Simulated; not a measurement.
# CsCl-type ThTe

The computed numbers are results of r²SCAN, scalar-relativistic (no spin polarisation) in a plane-wave PAW code at 500 eV, 10×10×10 k-mesh, Gaussian smearing of 0.05 eV. The datasets are the program's generated set soft_2.

```
CELL_PARAMETERS angstrom
3.86144 0.00000 0.00000
0.00000 3.86144 0.00000
0.00000 0.00000 3.86144
ATOMIC_POSITIONS crystal
Th 0.00000 0.00000 0.00000
Te 0.50000 0.50000 0.50000
```

The start was a prototype's sites filled with these elements; the Crystallography Open Database holds the compound in this structure.

Q: Which orbitals carry the states at the Fermi level, and how many states are there?

A: Within 0.1 eV of it: Th 6d 54 %, Th 5f 31 %, Th 7s 12 % (shares among the projected shells). The density of states at the Fermi level is about 0.81 states/eV per cell, averaged over 0.3 eV.

Density of states (tetrahedra, averaged over 0.4 eV; states/eV per cell of 2 atoms; energy in eV from the Fermi level; projections on Löwdin-orthogonalised atomic orbitals, summed over sites):

| E | total | Th 5f | Th 6d | Te 5p | Th 7s | Te 5s |
| --- | --- | --- | --- | --- | --- | --- |
| -6.85 | 0.0 | 0.0 | 0.0 | 0.0 | 0.0 | 0.0 |
| -6.45 | 0.2 | 0.0 | 0.0 | 0.1 | 0.1 | 0.0 |
| -6.05 | 0.6 | 0.0 | 0.1 | 0.4 | 0.1 | 0.0 |
| -5.65 | 1.5 | 0.0 | 0.4 | 0.9 | 0.1 | 0.0 |
| -5.25 | 2.4 | 0.1 | 0.6 | 1.5 | 0.2 | 0.0 |
| -4.85 | 1.4 | 0.0 | 0.3 | 0.9 | 0.1 | 0.0 |
| -4.45 | 1.4 | 0.1 | 0.3 | 1.0 | 0.0 | 0.0 |
| -4.05 | 1.4 | 0.1 | 0.3 | 1.0 | 0.0 | 0.0 |
| -3.65 | 1.3 | 0.1 | 0.3 | 0.9 | 0.0 | 0.0 |
| -3.25 | 1.4 | 0.1 | 0.3 | 1.0 | 0.0 | 0.0 |
| -2.85 | 2.7 | 0.2 | 0.5 | 1.9 | 0.0 | 0.0 |
| -2.45 | 0.5 | 0.1 | 0.1 | 0.4 | 0.0 | 0.0 |
| -2.05 | 0.1 | 0.0 | 0.1 | 0.0 | 0.0 | 0.0 |
| -1.65 | 0.5 | 0.0 | 0.4 | 0.0 | 0.0 | 0.0 |
| -1.25 | 1.1 | 0.1 | 0.9 | 0.1 | 0.1 | 0.0 |
| -0.85 | 1.8 | 0.1 | 1.5 | 0.1 | 0.1 | 0.0 |
| -0.45 | 1.1 | 0.2 | 0.8 | 0.0 | 0.1 | 0.0 |
| -0.05 | 0.8 | 0.2 | 0.5 | 0.0 | 0.1 | 0.0 |
| 0.35 | 1.6 | 0.7 | 0.7 | 0.0 | 0.1 | 0.0 |
| 0.75 | 3.4 | 2.2 | 0.8 | 0.1 | 0.2 | 0.0 |
| 1.15 | 6.9 | 4.9 | 1.4 | 0.1 | 0.1 | 0.0 |
| 1.55 | 8.3 | 6.7 | 1.2 | 0.1 | 0.0 | 0.1 |
| 1.95 | 6.3 | 5.6 | 0.4 | 0.1 | 0.0 | 0.1 |
| 2.35 | 11.0 | 9.2 | 1.2 | 0.2 | 0.1 | 0.2 |
| 2.75 | 3.9 | 1.9 | 1.5 | 0.1 | 0.1 | 0.2 |
| 3.15 | 2.4 | 0.7 | 1.2 | 0.1 | 0.1 | 0.2 |
| 3.55 | 1.5 | 0.3 | 0.8 | 0.2 | 0.0 | 0.0 |

A formal count (Th⁴⁺, Te²⁻) leaves 2 electrons a formula unit beyond the anions' closed shells. They go into the bands above the anion p states, which fits the metal found.

These numbers lack spin–orbit coupling.

Run time: the r2SCAN single point behind this (2 atoms in its input) needed 25 s of wall time on 2 threads (processor not recorded). The program was a development build.
